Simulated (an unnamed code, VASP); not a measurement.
WSe2 in VASP and in the unnamed code

```
W Se
1.0
     3.32786    0.00000    0.00000
    -1.66393    2.88201    0.00000
     0.00000    0.00000   30.72193
W Se
1 2
Direct
  0.00000 0.00000 0.29295
  0.33333 0.66667 0.34740
  0.66667 0.33333 0.23850
```

Alike in both runs: task single point; functional LDA; k mesh 12 × 12 × 1; occupations fermi-dirac, width 0.02 eV; no spin polarisation.

|  | VASP | unnamed code |
| --- | --- | --- |
| version | VASP 6.6.1 | unnamed code |
| potentials or method | VASP PAW LDA potentials, release 64 (W_sv, Se) | plane waves, PAW |
| plane-wave cutoff (eV) | 520 | 420 |
| valence electrons in the cell | 26 | 46 |

The unnamed code gave:

- rms of the force components (eV/Å): 0.134

**Question.** Which values does VASP return?

**Answer.** rms of the force components (eV/Å): 0.093.

Atom by atom the forces differ by 0.041 eV/Å (rms over components). The two sets of potentials don't hold the same shells in valence. The unnamed code warned: «xc_potential_rough_in_thin_density».

Spin-orbit coupling is left out, which matters for the levels of W.

Run times:

- unnamed code: 4.9 s of wall time on 2 threads of an AMD EPYC 7R13 (Zen 3), started by `dft run input.yaml --threads 2 --pin off --max-ram 29491MiB --backend cpu --events-out ev --progress --plain --runs-dir out`.

Each time is that of a single run on a shared host, so it is rough. A run may also have computed things that aren't shown. The unnamed code was a development build. These times show the scale of the cost.
